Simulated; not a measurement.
**What strain does to KH (CsCl type)**

KH in the CsCl-type structure, relaxed with r2SCAN in a PAW code. Space group Pm-3m (No. 221), cubic; conventional cell a = 3.364 Å, 19.04 Å³ an atom. K is surrounded by 8 H at 2.91 Å; H is surrounded by 8 K at 2.91 Å.

The axes x, y and z are those of this cell:
```
K H
1.0
     3.36441    0.00000    0.00000
     0.00000    3.36441    0.00000
     0.00000    0.00000    3.36441
K H
1 1
Direct
  0.00000 0.00000 0.00000
  0.50000 0.50000 0.50000
```

Unstrained: The PBE gap is indirect, 2.251 eV (R to X), below the direct gap of 3.646 eV at R. The r2SCAN gap is indirect, 2.809 eV (R to X), below the direct gap of 4.152 eV at R. With HSE06 the valence top lies at R and the conduction bottom at X, 3.195 eV higher; the smallest vertical gap, at R, is 4.713 eV. Meshes: PBE 8×8×8, r2SCAN 8×8×8, HSE06 6×6×6. Strains are changes of length per length. After each strain the atoms were relaxed again with r2SCAN within the symmetry that the strain leaves, so tilts or polar shifts that break it weren't tested; points keep the names that they have in the unstrained zone. These are computed values for a spin-unpolarised cell that may be hypothetical; none is a measurement.

Changes of the least gap in eV (an overlap counts as a negative gap):
```
                           strain  volume change (%)  space group     PBE  r2SCAN   HSE06  energy rise, r2SCAN (meV/atom)
         uniaxial +2.88 % along x               +2.9       P4/mmm  -0.135  -0.140  -0.145                             2.8
         uniaxial -2.03 % along z               -2.0       P4/mmm  -0.012  -0.009  -0.005                             1.5
isotropic +2.62 % on every length               +8.1        Pm-3m  -0.086  -0.100  -0.111                             5.7
```

Uniaxial +2.88 % along x, other directions held. HSE06: the gap goes from 3.195 to 3.050 eV (-0.145 eV). Stress change with r2SCAN, compression positive: xx -1.61, yy +0.12, zz +0.12 GPa.

Uniaxial -2.03 % along z, other directions held. HSE06: the gap goes from 3.195 to 3.190 eV (-0.005 eV). Stress change with r2SCAN, compression positive: xx -0.07, yy -0.07, zz +1.24 GPa.

Isotropic +2.62 % on every length. HSE06: the gap goes from 3.195 to 3.084 eV (-0.111 eV). Stress change with r2SCAN, compression positive: xx -1.14, yy -1.14, zz -1.14 GPa. For HSE06, dE_g/d ln V = -1.4 eV over this step.

The meshes of the hybrids are coarse, so their gaps aren't converged to the digits shown.

Timing: 15 timed runs behind this (inputs of 2 atoms) took 0.45 to 50 s of wall time each (median 3.4 s), on 2 to 4 threads of Intel Xeon at 2.5 GHz (Skylake/Cascade Lake), where recorded. Among them: PBE single point (3 runs), 0.45 to 1.1 s each on 4 threads; PBE band structure, 1.6 s on 2 threads; r2SCAN single point (4 runs), 0.97 to 3.4 s each on 2 to 4 threads; r2SCAN relaxation, 6.3 s on 2 threads; PBE relaxation, 6.6 s on 2 threads; HSE06 single point (4 runs), 9.9 to 50 s each on 2 to 4 threads. Launch command of the longest: `dft run input.yaml --threads 2 --pin off --max-ram 2211MiB --backend cpu --events-out ev --progress --plain --runs-dir out`. The times give a sense of scale, and aren't a controlled comparison. Some hosts were shared, so the times are rough. The program was a development build.
